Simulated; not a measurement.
## Phonon spectrum of KF

Computed with an electronic-structure code, DFT PBE+D3(BJ), scalar-relativistic, plane waves, PAW. Plane waves to 420 eV; Γ-centred k mesh 8×8×8; fixed occupations. No spin polarisation. Phonons by linear response, acoustic sum rule imposed.

Equilibrium structure at this level:
```yaml
crystal:
  lattice:
    - [0.00000, 2.67336, 2.67336]
    - [2.67336, 0.00000, 2.67336]
    - [2.67336, 2.67336, 0.00000]
  atoms:
    - { symbol: K, position: [0.50000, 0.50000, 0.50000] }
    - { symbol: F, position: [0.00000, 0.00000, 0.00000] }
```

The cell has the rock salt type, in a space group that the Crystallography Open Database lists for this formula; it was reached from a generator's guess.

Force constants from linear response on a 4×4×4 q mesh.

Path: Γ–X–U | K–Γ–L–W–X. Only the points of the 4×4×4 mesh were computed; the rest is interpolation, which is rough on so few points. On the mesh no mode is imaginary. Distance along the path (Å⁻¹), then the branches (cm⁻¹, negative for imaginary; the LO field is included):
```
0.000  0 0 0 183 183 315
0.147  18 18 41 184 184 312
0.294  35 35 79 185 185 301
0.441  50 50 114 187 187 284
0.588  63 63 142 188 188 261
0.735  73 73 163 189 189 236
0.881  81 81 173 190 190 215
1.028  86 86 171 191 191 208
1.175  88 88 168 192 192 207
1.227  88 89 167 192 192 207
1.279  89 93 166 191 193 207
1.331  90 99 165 190 195 206
1.383  92 107 163 190 197 206
1.435  95 115 161 188 199 205
1.487  97 125 158 187 202 204
1.539  100 134 155 185 204 205
1.591  103 143 151 183 202 208
1.591  103 143 151 183 202 208
1.746  112 136 164 176 199 219
1.902  115 119 169 171 196 236
2.058  99 111 158 169 193 257
2.214  79 97 137 170 191 277
2.370  59 78 109 174 189 294
2.526  39 54 75 178 186 305
2.681  20 28 39 182 184 312
2.837  0 0 0 183 183 315
2.837  0 0 0 183 183 315
2.964  21 21 30 182 182 314
3.091  40 40 60 182 182 310
3.219  59 59 90 180 180 304
3.346  76 76 118 178 178 296
3.473  90 90 145 176 176 286
3.600  102 102 169 173 173 274
3.728  110 110 170 170 188 263
3.855  113 113 169 169 196 257
3.959  113 115 170 170 195 256
4.062  113 118 171 172 193 251
4.166  113 122 173 174 190 243
4.270  115 127 170 177 191 233
4.374  118 130 162 181 194 223
4.478  122 133 154 186 197 212
4.582  128 134 144 190 199 204
4.686  135 135 137 194 199 199
4.759  127 135 142 194 198 201
4.833  119 130 149 194 197 202
4.906  111 122 154 194 196 203
4.979  104 113 159 194 194 205
5.053  97 104 163 193 193 206
5.126  92 96 165 193 193 206
5.200  89 90 167 192 192 207
5.273  88 88 168 192 192 207
```

Timing: the PBE+D3(BJ) phonon run behind this needed 5.5 min of wall time on one thread of Intel Xeon at 2.5 GHz (Skylake/Cascade Lake), with a peak memory of 0.83 GiB. Command: `dft run input.yaml --threads 1 --pin off --max-ram 2560MiB --backend cpu --events-out ev --progress --plain --runs-dir out`. The host was shared with other jobs. The program was a development build.
